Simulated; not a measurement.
All numbers below come from an electronic-structure code, DFT PBE, scalar-relativistic, plane waves, PAW. Several structures of Si5C were relaxed, and the powder pattern of one of them was computed from 10° to 70° in 2θ (λ = 1.5406 Å; lines under 1 % are left out).

Cu Kα1 powder pattern (kinematic, no thermal factors).
2θ (°) (relative intensity): 12.71 (20), 16.49 (7), 20.86 (29), 22.23 (11), 24.64 (13), 25.57 (4), 27.80 (2), 27.82 (10), 30.56 (7), 30.61 (33), 31.55 (61), 33.34 (100), 35.79 (15), 35.80 (9), 35.82 (10), 35.83 (7), 36.82 (53), 38.23 (29), 38.78 (34), 39.10 (46), 40.46 (22), 40.59 (13), 42.38 (24), 42.43 (14), 42.70 (13), 42.71 (13), 43.14 (2), 45.37 (5), 46.46 (2), 46.51 (23), 46.53 (39), 46.59 (15), 48.58 (15), 48.61 (12), 50.51 (23), 52.01 (8), 52.09 (7), 52.29 (9), 52.32 (8), 52.55 (9), 52.74 (7), 52.78 (3), 54.54 (36), 54.56 (5), 55.43 (10), 55.49 (1), 55.55 (3), 55.63 (4), 56.25 (3), 56.29 (5), 57.37 (5), 57.41 (3), 57.43 (13), 57.48 (1), 57.84 (4), 57.92 (12), 58.22 (7), 58.83 (2), 58.89 (6), 59.34 (3), 60.95 (2), 60.96 (4), 61.16 (4), 61.23 (4), 63.05 (5), 63.62 (1), 63.72 (1), 65.41 (8), 65.49 (9), 65.66 (1), 65.88 (4), 66.05 (10), 66.08 (5), 66.77 (1), 66.86 (8), 68.41 (6), 68.46 (4), 68.76 (1), 68.78 (15), 68.99 (5), 69.69 (3)

Question: Which structure gives it?
1.

```
Si C
1.0
     4.43584    0.00000    0.00000
    -2.21792    3.84155    0.00000
     0.00000    0.00000    4.71348
Si C
5 1
Cartesian
  0.0000 2.5610 0.0000
  2.2179 1.2805 0.0000
  0.0000 2.5610 2.3567
  2.2179 1.2805 2.3567
  0.0000 0.0000 2.3567
  0.0000 0.0000 0.0000
```

2.

```
Si C
1.0
     5.37036    0.00000    0.00000
     0.00000    4.87803    0.00000
    -0.01068    0.00000    6.96097
Si C
10 2
Direct
  0.99776 0.76169 0.53191
  0.86949 0.38962 0.14996
  0.00224 0.26169 0.46809
  0.13051 0.88962 0.85005
  0.99259 0.88145 0.17947
  0.00741 0.38145 0.82054
  0.57284 0.70200 0.65941
  0.53536 0.82583 0.12817
  0.42716 0.20200 0.34059
  0.46464 0.32583 0.87183
  0.48434 0.93931 0.86727
  0.51566 0.43931 0.13273
```

3.

```
Si C
1.0
     3.36033    0.00000    0.00000
     0.00000    3.49852    0.00000
     0.00000    0.00000    7.36915
Si C
5 1
Direct
  0.50000 0.50000 0.33749
  0.00000 0.00000 0.25190
  0.50000 0.50000 0.66251
  0.00000 0.00000 0.74810
  0.50000 0.50000 0.00000
  0.00000 0.00000 0.00000
```

Answer: 2. Its strongest line, at 2θ = 33.34°, has d = λ/(2 sin θ) = 2.685 Å and is the (2 0 0) reflection of the conventional P2_1 cell with a = 5.370 Å, b = 4.878 Å, c = 6.961 Å, β = 90.1°. The others have their strongest lines at 40.6° (1); 37.1° (3).

The cells needn't be stable.
